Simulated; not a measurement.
Calculation for SnS (rocksalt type): DFT, LDA, PAW with the program's default frozen-core files, scalar-relativistic. This run: cell relaxed at zero pressure.

The start is a guessed cell of a prototype that needn't be stable.

Command: `dft run input.yaml --threads 1 --pin off --max-ram 2048MiB --backend cpu --events-out ev --progress --plain --runs-dir out` It took 18 s on 1 thread of Intel(R) Xeon(R) Platinum 8488C (Sapphire Rapids) (shared host), peak memory 0.38 GiB.

```yaml
crystal:
  lattice:
    - [0.0, 2.4810235292, 2.4810235292]
    - [2.4810235292, 0.0, 2.4810235292]
    - [2.4810235292, 2.4810235292, 0.0]
  atoms:
    - { symbol: Sn, position: [0.0, 0.0, 0.0] }
    - { symbol: S, position: [0.5, 0.5, 0.5] }
kpoints:
  mp_grid: { grid: [13, 13, 13] }
scf:
  occupations: { method: fermi_dirac, width: 0.08 }
hamiltonian:
  xc: lda
  pseudopotentials: { kind: paw }
output:
  forces: true
  stress: true
  write_density: true
  write_potential: true
  elf: true
  volumetric_format: npy
relax:
  f_tol: 0.005
  max_steps: 40
  cell: {}
```

Output:

```
Engine: dft
Pseudopotentials: kind: paw
Pseudopotential: Sn, paw, valence charge 14, recommended cutoff 420 eV (normal), Sn.paw
Pseudopotential: S, paw, valence charge 6, recommended cutoff 420 eV (normal), S.paw
Functional definition: SPW92
  exchange = slater_x
  correlation = pw_c
Crystal: 2 atoms, lattice volume = 30.544 Å³
Basis set: ecut = 420 eV, 609 PW (Γ)
Bands: 14, of which v1, the nominal top of the filled ones, is band 10 counted from 1 (9 counted from 0)
Symmetry: 48 space group operations
Space group: Fm-3m (ITA 225), of the structure as read, at distance tolerance 3.1e-5 Å
k-points: 84 of 2197
Non-local potential: Sn, projectors of the file, l = 0: 2, l = 1: 2, l = 2: 2, l = 3: 2
Non-local potential: S, projectors of the file, l = 0: 2, l = 1: 2, l = 2: 2
PAW form: soft (Blöchl's): semilocal exchange-correlation on the pseudo side does not see the compensation charge
PAW frozen core: Sn, regenerated for the run's functional, and the local potential with it (the file was generated under x = pbe(κ = 0.804, μ = 0.2195149727645171), c = pbe(β = 0.06672455060314922))
PAW frozen core: S, regenerated for the run's functional, and the local potential with it (the file was generated under x = pbe(κ = 0.804, μ = 0.2195149727645171), c = pbe(β = 0.06672455060314922))
PAW one-centre angular grid: Sn, 590 points (default); XC on 64 Gauss nodes
PAW one-centre angular grid: S, 110 points (default); XC on 64 Gauss nodes
Initial density: superposition of atomic densities (neutral atoms: chi_scale 0, normalization atom), corrected by the library's trained network
Initial wavefunctions: pseudopotential atomic-orbital guess
Functional: x = slater, c = lda
SCF iter   1: F=—  HF=-6747.846926 eV  |F-HF|=—  |Δ(HF+E_count)|=         —  Δρ=7.48e-3  dr2=7.15e-3  ethr=1.77e-3  ⟨swp⟩=5.7  Hψ=7038  notcnv=0
preconditioner: auto → Kerker (q_TF=auto, 2.542 Å⁻¹)  [metal: Δε(μ)=0.027 eV  Ē_g=19.389 eV  σ=0.080 eV  W_gap=0.08  n_scr=14 (ndim 8)  ℏωp=30.0 eV  f_vac=0.000  D(μ)=0.61/eV (n_scr^D=0)]
SCF iter   2: F=—  HF=-6747.843091 eV  |F-HF|=—  |Δ(HF+E_count)|=   3.84e-3  Δρ=3.91e-3  dr2=2.00e-3  ethr=3.58e-5  ⟨swp⟩=2.5  Hψ=2624  notcnv=0
SCF iter   3: F=—  HF=-6747.842246 eV  |F-HF|=—  |Δ(HF+E_count)|=   8.45e-4  Δρ=6.30e-4  dr2=9.85e-5  ethr=9.99e-6  ⟨swp⟩=2.1  Hψ=1657  notcnv=0
SCF iter   4: F=—  HF=-6747.842204 eV  |F-HF|=—  |Δ(HF+E_count)|=   4.15e-5  Δρ=1.18e-4  dr2=2.96e-6  ethr=4.92e-7  ⟨swp⟩=3.0  Hψ=2019  notcnv=0
SCF iter   5: F=—  HF=-6747.842202 eV  |F-HF|=—  |Δ(HF+E_count)|=   2.67e-6  Δρ=3.56e-5  dr2=3.81e-7  ethr=1.48e-8  ⟨swp⟩=2.3  Hψ=1953  notcnv=0
SCF iter   6: F=-6747.842201 eV  HF=-6747.842201 eV  |F-HF|=1.14e-8  |Δ(HF+E_count)|=   1.53e-7  Δρ=7.16e-6  dr2=1.68e-8  ethr=5.00e-10  ⟨swp⟩=8.5  Hψ=7000  notcnv=0
SCF 1 converged in 6 iterations: F = -6747.842201 eV  dr2 = 1.68e-8
  greatest PAW one-centre occupation: 0.994 electrons in one spin orbital (limit 2), on the Sn atom at site 0 (counted from 0), in its partial waves of l = 2
relax step   1: F+E_penalty+E_count = -6747.84220140 eV  Δ(F+E_penalty+E_count) = +0.000e0 eV  max|allowed force component| = 4.470e-30 eV/Å  Δτ_max = 0.0000 Å  P = +61.560 GPa  Ω = 30.544 Å³  (6 SCF iters, dr2 threshold 1.00e-7 eV, accepted)
Crystal: 2 atoms, lattice volume = 35.232 Å³
Basis set: ecut = 420 eV, 701 PW (Γ)
Initial density: handed on by an earlier stage of this run
Initial wavefunctions: those handed on with the density
iter 1 solved again at ethr=6.76e-5 eV; its pass at ethr=3.10e-3 eV (dr2=1.35e-2 eV) is discarded
SCF iter   1: F=—  HF=-6749.135263 eV  |F-HF|=—  |Δ(HF+E_count)|=         —  Δρ=6.38e-3  dr2=1.36e-2  ethr=6.76e-5  ⟨swp⟩=1.1  Hψ=9149  notcnv=0
preconditioner: auto → none  [insulator: Δε(μ)=0.238 eV  Ē_g=18.748 eV  σ=0.080 eV  W_gap=0.58  n_scr=14 (ndim 8)  ℏωp=28.0 eV  f_vac=0.000  D(μ)=0.28/eV (n_scr^D=0)  ε∞_Penn≈3.2]
SCF iter   2: F=—  HF=-6749.133776 eV  |F-HF|=—  |Δ(HF+E_count)|=   1.49e-3  Δρ=2.97e-3  dr2=2.45e-3  ethr=6.76e-5  ⟨swp⟩=1.0  Hψ=1176  notcnv=0
SCF iter   3: F=—  HF=-6749.133799 eV  |F-HF|=—  |Δ(HF+E_count)|=   2.26e-5  Δρ=2.78e-4  dr2=1.48e-5  ethr=1.23e-5  ⟨swp⟩=2.0  Hψ=1419  notcnv=0
SCF iter   4: F=—  HF=-6749.133808 eV  |F-HF|=—  |Δ(HF+E_count)|=   9.04e-6  Δρ=4.19e-5  dr2=4.93e-7  ethr=7.42e-8  ⟨swp⟩=2.0  Hψ=2022  notcnv=0
iter 5 did not close the SCF: its close was put off for the readings that it lacked (scf_convergence_deferred on its scf_iter line)
SCF iter   5: F=-6749.133808 eV  HF=-6749.133808 eV  |F-HF|=8.94e-9  |Δ(HF+E_count)|=   3.79e-7  Δρ=1.06e-5  dr2=2.44e-8  ethr=2.46e-9  ⟨swp⟩=2.0  Hψ=2017  notcnv=0
SCF iter   6: F=-6749.133808 eV  HF=-6749.133808 eV  |F-HF|=1.13e-9  |Δ(HF+E_count)|=   3.96e-9  Δρ=1.65e-6  dr2=1.32e-9  ethr=1.22e-10  ⟨swp⟩=5.1  Hψ=6422  notcnv=0
SCF 2 converged in 6 iterations: F = -6749.133808 eV  dr2 = 1.32e-9
relax step   2: F+E_penalty+E_count = -6749.13380756 eV  Δ(F+E_penalty+E_count) = -1.292e0 eV  max|allowed force component| = 1.118e-29 eV/Å  Δτ_max = 0.0000 Å  P = +30.016 GPa  Ω = 35.232 Å³  energy of the carried Pulay correction = -3.430e-3 eV  (6 SCF iters, dr2 threshold 2.00e-7 eV, accepted)
Crystal: 2 atoms, lattice volume = 40.377 Å³
Basis set: ecut = 420 eV, 749 PW (Γ)
iter 1 solved again at ethr=3.62e-5 eV; its pass at ethr=3.10e-3 eV (dr2=7.24e-3 eV) is discarded
SCF iter   1: F=—  HF=-6749.759386 eV  |F-HF|=—  |Δ(HF+E_count)|=         —  Δρ=4.51e-3  dr2=7.15e-3  ethr=3.62e-5  ⟨swp⟩=1.1  Hψ=9095  notcnv=0
preconditioner: auto → Kerker (q_TF=auto, 2.427 Å⁻¹)  [metal: Δε(μ)=0.120 eV  Ē_g=18.116 eV  σ=0.080 eV  W_gap=0.36  n_scr=14 (ndim 8)  ℏωp=26.1 eV  f_vac=0.000  D(μ)=0.22/eV (n_scr^D=0)]
SCF iter   2: F=—  HF=-6749.759494 eV  |F-HF|=—  |Δ(HF+E_count)|=   1.08e-4  Δρ=2.94e-3  dr2=3.34e-3  ethr=3.58e-5  ⟨swp⟩=1.0  Hψ=1176  notcnv=0
SCF iter   3: F=—  HF=-6749.759297 eV  |F-HF|=—  |Δ(HF+E_count)|=   1.98e-4  Δρ=4.41e-4  dr2=1.10e-4  ethr=1.67e-5  ⟨swp⟩=1.0  Hψ=1176  notcnv=0
SCF iter   4: F=—  HF=-6749.759310 eV  |F-HF|=—  |Δ(HF+E_count)|=   1.32e-5  Δρ=1.20e-4  dr2=4.11e-6  ethr=5.48e-7  ⟨swp⟩=2.1  Hψ=1567  notcnv=0
SCF iter   5: F=-6749.759312 eV  HF=-6749.759312 eV  |F-HF|=3.34e-8  |Δ(HF+E_count)|=   1.91e-6  Δρ=2.13e-5  dr2=1.35e-7  ethr=1.00e-9  ⟨swp⟩=6.7  Hψ=7522  notcnv=0
[... lines left out ...]
SCF iter   4: F=-6749.946216 eV  HF=-6749.946216 eV  |F-HF|=9.09e-13  |Δ(HF+E_count)|=  1.24e-10  Δρ=6.00e-8  dr2=1.61e-12  ethr=1.00e-12  ⟨swp⟩=1.0  Hψ=1176  notcnv=0
iter 5 did not close the SCF: its close was put off for the readings that it lacked (scf_convergence_deferred on its scf_iter line)
SCF iter   5: F=-6749.946216 eV  HF=-6749.946216 eV  |F-HF|=2.73e-12  |Δ(HF+E_count)|=  9.09e-13  Δρ=9.50e-9  dr2=3.93e-14  ethr=1.00e-12  ⟨swp⟩=1.0  Hψ=1176  notcnv=0
iter 6 did not close the SCF: its close was put off for the readings that it lacked (scf_convergence_deferred on its scf_iter line)
SCF iter   6: F=-6749.946216 eV  HF=-6749.946216 eV  |F-HF|=0.00e0  |Δ(HF+E_count)|=  1.82e-12  Δρ=3.28e-9  dr2=2.63e-15  ethr=1.00e-12  ⟨swp⟩=1.0  Hψ=1176  notcnv=0
iter 7 did not close the SCF: its close was put off for the readings that it lacked (scf_convergence_deferred on its scf_iter line)
SCF iter   7: F=-6749.946216 eV  HF=-6749.946216 eV  |F-HF|=9.09e-13  |Δ(HF+E_count)|=  2.73e-12  Δρ=1.20e-9  dr2=6.44e-16  ethr=1.00e-12  ⟨swp⟩=1.0  Hψ=1176  notcnv=0
SCF iter   8: F=-6749.946216 eV  HF=-6749.946216 eV  |F-HF|=1.82e-12  |Δ(HF+E_count)|=    0.00e0  Δρ=7.50e-11  dr2=2.66e-18  ethr=1.00e-12  ⟨swp⟩=2.4  Hψ=3237  notcnv=0
SCF 10 converged in 8 iterations: F = -6749.946216 eV  dr2 = 2.66e-18
relax step  10: F+E_penalty+E_count = -6749.94621567 eV  Δ(F+E_penalty+E_count) = -6.750e-5 eV  max|allowed force component| = 6.311e-30 eV/Å  Δτ_max = 0.0000 Å  P = +0.001 GPa  Ω = 46.123 Å³  stress off target by 9.23e-4 GPa  SCF on the basis re-selected at this cell (its energy is not comparable with the rows above)  (8 SCF iters)
basis re-selected at this cell: Δ(F+E_penalty+E_count) = -6.750e-5 eV, ΔP = -0.001 GPa vs the last step (what re-selecting the basis moved, of the pressure what is left beyond the Pulay correction that the steps carried, after the strain that the cell walked since its last selection, with what the two solves' SCF thresholds leave and, on support functions, any second-order correction that the steps lacked; it is no measure of the basis error at this ecutwfc). This SCF's stress stands 9.23e-4 GPa from its target on what of the cell is left free (relax.cell.stress_tol is 5.00e-2 GPa) and its largest allowed force component is 6.31e-30 eV/Å (relax.f_tol is 5.00e-3 eV/Å): within both
SCF converged after 8 iterations
Free energy (F): -6749.946216 eV
Harris-Foulkes:  -6749.946216 eV  (|F-HF|=1.82e-12)
Internal energy: -6749.943393 eV  (E = F + TS)
E sigma→0 (E₀):  -6749.944805 eV
Entropy (-TS):   -0.002822 eV (-1.411 meV/atom)
Fermi energy:    9.328087 eV
--- Per-component energies (eV) ---
  E_band       = -91.630905
  E_kinetic    = 293.780291
  E_local      = -1019.890481  (includes V_loc(G=0)·N_el)
  E_nonlocal   = 1.183974
  E_hartree    = 587.628838
  E_xc         = -476.640632
  E_vxc        = -187.718571  (∫ρ·V_xc dr)
  E_paw        = -4559.772336  (= ΣΔE_a)
  E_vpaw       = -354.243796  (= ΣTr[D̂ρ^β])
  E_aug_tail   = 0.000001  (compensation charges beyond the density's cutoff)
  E_ewald      = -1576.811144
  E_core_change = 0.578096  (= ΣΔE_core)
  E_smearing   = -0.002822  (= −TS)
  E_closure    = 0.000000  (closes the sum)
  Σ components = -6749.946216   (vs F -6749.946216, Δ=0.00e0)
--- Forces (eV/Å), atoms counted from 1 ---
  atom   1  Sn     0.00000000    -0.00000000    -0.00000000
  atom   2  S      0.00000000    -0.00000000    -0.00000000
  max |Σ_I F_I| component: 1.68e-29 eV/Å
--- Stress (GPa, compression-positive) ---
        0.000923      -0.000000      -0.000000
       -0.000000       0.000923      -0.000000
       -0.000000      -0.000000       0.000923
  P = ⅓ Tr σ = 0.0009 GPa (0.009 kbar)
--- Band table (eV; the first three rows and the last of 84) ---
  k-point 0: bands = ["-12.3559", "-12.3559", "-12.3559", "-12.3545", "-12.3545", "-5.2282", "4.4364", "6.4263", "6.4263", "6.4263", "14.1195", "14.1195", "14.1195", "14.9817"]
  k-point 1: bands = ["-12.3558", "-12.3558", "-12.3556", "-12.3540", "-12.3540", "-5.1742", "4.0465", "6.4338", "6.4338", "6.7610", "13.5208", "13.6560", "13.6560", "15.1462"]
  k-point 2: bands = ["-12.3580", "-12.3580", "-12.3550", "-12.3501", "-12.3501", "-5.0166", "3.2595", "6.4581", "6.4581", "7.3814", "12.5639", "12.8171", "12.8171", "15.2396"]
  k-point 83: bands = ["-12.3911", "-12.3523", "-12.3488", "-12.3426", "-12.3222", "-3.5054", "1.8426", "3.7947", "3.8781", "8.0540", "10.9073", "13.4389", "13.7428", "16.6089"]
--- Relaxed structure (8 steps of the walk, 8 accepted, 2 SCFs on fresh bases) ---
  F+E_penalty+E_count = -6749.94621567 eV   max|allowed force component| = 6.311e-30 eV/Å   (the final SCF, on the basis selected at the relaxed cell)
  cell:  # Å, volume = 46.1231 Å³
    - [-2.8263392394280107e-33, 2.846400958071764, 2.846400958071764]
    - [2.846400958071764, -1.1942277552786659e-33, 2.846400958071764]
    - [2.846400958071764, 2.846400958071764, 3.195753646881703e-33]
  atoms:
    - { symbol: Sn, position: [-1.5161411725587577e-36, 7.07532547202759e-37, 5.559184299313288e-36] }
    - { symbol: S, position: [0.49999999999999994, 0.49999999999999994, 0.49999999999999994] }
```

Next run (the series' base cell), as changes to the input before:

```diff
   lattice:
-    - [0.0, 2.4810235292, 2.4810235292]
-    - [2.4810235292, 0.0, 2.4810235292]
-    - [2.4810235292, 2.4810235292, 0.0]
+    - [0.0, 2.8464009581, 2.8464009581]
+    - [2.8464009581, 0.0, 2.8464009581]
+    - [2.8464009581, 2.8464009581, 0.0]
   atoms:
   mp_grid: { grid: [13, 13, 13] }
+  band_path:
+    path:
+      - [0.0, 0.0, 0.0]
+      - [0.5, 0.0, 0.5]
+      - [0.625, 0.25, 0.625]
+      - [0.375, 0.375, 0.75]
+      - [0.0, 0.0, 0.0]
+      - [0.5, 0.5, 0.5]
+      - [0.5, 0.25, 0.75]
+      - [0.5, 0.0, 0.5]
+    npoints: 8
 scf:
   stress: true
-  write_density: true
-  write_potential: true
-  elf: true
-  volumetric_format: npy
-relax:
-  f_tol: 0.005
-  max_steps: 40
-  cell: {}
+  eigenvalues: true
+  populations: true
+  dos: { projected: true, de: 0.2, e_range: [-14, 8] }
```

Command: `dft run input.yaml --threads 1 --pin off --max-ram 2048MiB --backend cpu --events-out ev --progress --plain --runs-dir out` It took 3.5 s on 1 thread of Intel(R) Xeon(R) Platinum 8488C (Sapphire Rapids), on a shared host, peak memory 0.4 GiB.

Results part of the output:

```
SCF 1 converged in 6 iterations: F = -6749.946216 eV  dr2 = 2.63e-10
  greatest PAW one-centre occupation: 0.993 electrons in one spin orbital (limit 2), on the Sn atom at site 0 (counted from 0), in its partial waves of l = 2
NSCF: frozen V_eff on 57 k-points
SCF converged after 6 iterations
Free energy (F): -6749.946216 eV
Harris-Foulkes:  -6749.946216 eV  (|F-HF|=2.24e-10)
Internal energy: -6749.943393 eV  (E = F + TS)
E sigma→0 (E₀):  -6749.944805 eV
Entropy (-TS):   -0.002822 eV (-1.411 meV/atom)
Fermi energy:    9.328087 eV
--- Per-component energies (eV) ---
  E_band       = -91.630580
  E_kinetic    = 293.780388
  E_local      = -1019.890253  (includes V_loc(G=0)·N_el)
  E_nonlocal   = 1.183904
  E_hartree    = 587.628539
  E_xc         = -476.640661
  E_vxc        = -187.718610  (∫ρ·V_xc dr)
  E_paw        = -4559.772262  (= ΣΔE_a)
  E_vpaw       = -354.243745  (= ΣTr[D̂ρ^β])
  E_aug_tail   = 0.000001  (compensation charges beyond the density's cutoff)
  E_ewald      = -1576.811144
  E_core_change = 0.578096  (= ΣΔE_core)
  E_smearing   = -0.002822  (= −TS)
  E_closure    = -0.000000  (closes the sum)
  Σ components = -6749.946216   (vs F -6749.946216, Δ=0.00e0)
--- Forces (eV/Å), atoms counted from 1 ---
  atom   1  Sn     0.00000000    -0.00000000     0.00000000
  atom   2  S      0.00000000    -0.00000000     0.00000000
  max |Σ_I F_I| component: 1.89e-29 eV/Å
--- Stress (GPa, compression-positive) ---
        0.000925      -0.000000       0.000000
       -0.000000       0.000925       0.000000
       -0.000000      -0.000000       0.000925
  P = ⅓ Tr σ = 0.0009 GPa (0.009 kbar)
--- Band table (eV; the first three rows and the last of 84) ---
  k-point 0: bands = ["-12.3558", "-12.3558", "-12.3558", "-12.3545", "-12.3545", "-5.2282", "4.4364", "6.4263", "6.4263", "6.4263", "14.1195", "14.1195", "14.1195", "14.9817"]
  k-point 1: bands = ["-12.3558", "-12.3558", "-12.3556", "-12.3540", "-12.3540", "-5.1742", "4.0465", "6.4338", "6.4338", "6.7610", "13.5208", "13.6560", "13.6560", "15.1462"]
  k-point 2: bands = ["-12.3580", "-12.3580", "-12.3549", "-12.3500", "-12.3500", "-5.0166", "3.2595", "6.4581", "6.4581", "7.3814", "12.5639", "12.8171", "12.8171", "15.2396"]
  k-point 83: bands = ["-12.3910", "-12.3523", "-12.3488", "-12.3426", "-12.3222", "-3.5054", "1.8426", "3.7947", "3.8781", "8.0540", "10.9073", "13.4389", "13.7428", "16.6089"]
--- Löwdin populations: 2 sites ---
  site symbol       q [e]
     0     Sn     13.6172
     1      S      6.3129
  spilling = 0.003496 (of n_electrons = 20.000000)
```

Next run (the series' base cell, partial waves polarizable), as changes to the input before:

```diff
   mp_grid: { grid: [13, 13, 13] }
-  band_path:
-    path:
-      - [0.0, 0.0, 0.0]
-      - [0.5, 0.0, 0.5]
-      - [0.625, 0.25, 0.625]
-      - [0.375, 0.375, 0.75]
-      - [0.0, 0.0, 0.0]
-      - [0.5, 0.5, 0.5]
-      - [0.5, 0.25, 0.75]
-      - [0.5, 0.0, 0.5]
-    npoints: 8
 scf:
   xc: lda
-  pseudopotentials: { kind: paw }
+  pseudopotentials: { kind: paw, partial_waves: polarizable }
 output:
   eigenvalues: true
-  populations: true
-  dos: { projected: true, de: 0.2, e_range: [-14, 8] }
```

Command: `dft run input.yaml --threads 1 --pin off --max-ram 2048MiB --backend cpu --events-out ev --progress --plain --runs-dir out` It took 2.5 s on 1 thread of Intel(R) Xeon(R) Platinum 8488C (Sapphire Rapids), with other jobs on the host, peak memory 0.43 GiB.

Results part of the output:

```
SCF 1 converged in 6 iterations: F = -6749.946217 eV  dr2 = 2.64e-10
  greatest PAW one-centre occupation: 0.993 electrons in one spin orbital (limit 2), on the Sn atom at site 0 (counted from 0), in its partial waves of l = 2
SCF converged after 6 iterations
Free energy (F): -6749.946217 eV
Harris-Foulkes:  -6749.946217 eV  (|F-HF|=2.26e-10)
Internal energy: -6749.943395 eV  (E = F + TS)
E sigma→0 (E₀):  -6749.944806 eV
Entropy (-TS):   -0.002822 eV (-1.411 meV/atom)
Fermi energy:    9.328088 eV
--- Per-component energies (eV) ---
  E_band       = -91.630593
  E_kinetic    = 293.780393
  E_local      = -1019.890248  (includes V_loc(G=0)·N_el)
  E_nonlocal   = 1.183904
  E_hartree    = 587.628528
  E_xc         = -476.640664
  E_vxc        = -187.718613  (∫ρ·V_xc dr)
  E_paw        = -4559.772260  (= ΣΔE_a)
  E_vpaw       = -354.243744  (= ΣTr[D̂ρ^β])
  E_aug_tail   = 0.000001  (compensation charges beyond the density's cutoff)
  E_ewald      = -1576.811144
  E_core_change = 0.578096  (= ΣΔE_core)
  E_smearing   = -0.002822  (= −TS)
  E_closure    = -0.000000  (closes the sum)
  Σ components = -6749.946217   (vs F -6749.946217, Δ=0.00e0)
--- Forces (eV/Å), atoms counted from 1 ---
  atom   1  Sn     0.00000000    -0.00000000    -0.00000000
  atom   2  S      0.00000000    -0.00000000     0.00000000
  max |Σ_I F_I| component: 2.10e-29 eV/Å
--- Stress (GPa, compression-positive) ---
        0.000917       0.000000       0.000000
        0.000000       0.000917       0.000000
        0.000000       0.000000       0.000917
  P = ⅓ Tr σ = 0.0009 GPa (0.009 kbar)
--- Band table (eV; the first three rows and the last of 84) ---
  k-point 0: bands = ["-12.3558", "-12.3558", "-12.3558", "-12.3546", "-12.3546", "-5.2282", "4.4364", "6.4263", "6.4263", "6.4263", "14.1195", "14.1195", "14.1195", "14.9817"]
  k-point 1: bands = ["-12.3558", "-12.3558", "-12.3555", "-12.3540", "-12.3540", "-5.1742", "4.0465", "6.4338", "6.4338", "6.7610", "13.5209", "13.6560", "13.6560", "15.1462"]
  k-point 2: bands = ["-12.3580", "-12.3580", "-12.3549", "-12.3500", "-12.3500", "-5.0166", "3.2595", "6.4581", "6.4581", "7.3814", "12.5639", "12.8171", "12.8171", "15.2396"]
  k-point 83: bands = ["-12.3911", "-12.3523", "-12.3487", "-12.3426", "-12.3221", "-3.5054", "1.8426", "3.7947", "3.8781", "8.0540", "10.9073", "13.4389", "13.7428", "16.6089"]
```

Spin–orbit coupling is left out, which matters for the heavy atoms. The PAW files were made under PBE.
